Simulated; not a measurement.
Level of theory: DFT PBE, scalar-relativistic, plane waves, PAW. All cells share a 420 eV cutoff and Γ-centred k meshes spaced at most about 0.3 Å⁻¹ (about 0.25 or finer for metals, 2π included). No spin polarisation in the final relaxations.

Temperature and zero-point effects are left out. All come from trial cells, and lower structures may exist.

Question: Order these relaxed structures of Cs₃SiPt by energy, lowest first, with the energy over the lowest of them.
A.

```
Cs Si Pt
1.0
     6.47905    0.00000    0.00000
     0.00000    6.47905    0.00000
     0.00000    0.00000    6.47905
Cs Si Pt
3 1 1
Direct
  0.00000 0.50000 0.50000
  0.50000 0.50000 0.00000
  0.50000 0.00000 0.50000
  0.00000 0.00000 0.00000
  0.50000 0.50000 0.50000
```

B.

```
Cs Si Pt
1.0
     7.75602    0.00000    0.00000
    -3.87801    6.71691    0.00000
     0.00000    0.00000    4.58930
Cs Si Pt
3 1 1
Cartesian
  3.8780 0.0000 2.2946
  -1.9390 3.3585 2.2946
  1.9390 3.3585 2.2946
  0.0000 0.0000 0.0000
  0.0000 0.0000 2.2946
```

C.

```
Cs Si Pt
1.0
     6.44421    0.00000    0.00000
     0.00000    6.44421    0.00000
     0.00000    0.00000    7.50223
Cs Si Pt
3 1 1
Direct
  0.50000 0.50000 0.04225
  0.00000 0.50000 0.46186
  0.50000 0.00000 0.46186
  0.50000 0.50000 0.54406
  0.00000 0.00000 0.25787
```

D.

```
Cs Si Pt
1.0
     6.60338    0.00000    0.00000
     0.00000    6.60338    0.00000
     0.00000    0.00000    6.60338
Cs Si Pt
3 1 1
Direct
  0.00000 0.50000 0.50000
  0.50000 0.00000 0.50000
  0.50000 0.50000 0.00000
  0.50000 0.50000 0.50000
  0.00000 0.00000 0.00000
```

Answer: B (0 meV/atom), A (570 meV/atom), C (657 meV/atom), D (742 meV/atom). Forms: B P6/mmm; A antiperovskite type, Pm-3m; C P4mm; D antiperovskite type, Pm-3m. Counting Cs or Pt atoms around Si (for each partner element, those within 1.25 times its shortest distance or 1.15 times the sum of covalent radii, where it is the nearest in units of that sum or under 1.3; a plus sign parts groups by distance over the sum of covalent radii; the shortest distance is added where it exceeds 1.18 times the sum of covalent radii): B has Si 2+12; A has Si 12 from 4.6 Å; C has Si 4+2; D has Si 6.

These runs have no spin–orbit coupling, which can matter for Pt. A magnetic state wasn't ruled out in cells without spin, among them P6/mmm, Pm-3m at 54.4 Å³/atom, P4mm, Pm-3m at 57.6 Å³/atom. Cells relaxed within their symmetry can be saddle points. Some structure types and database cells were kept out of the candidates from the start, so a known form may be missing.

Run times: 4 of the runs behind this (PBE cell relaxation; inputs of 5 atoms) needed 19 s to 3.6 min of wall time each, on one thread of Arm Neoverse V2. Launch command: `dft run input.yaml --threads 1 --pin off --max-ram 2560MiB --backend cpu --events-out ev --progress --plain --runs-dir out`. The hosts were shared, so the times are rough. The program was a development build.
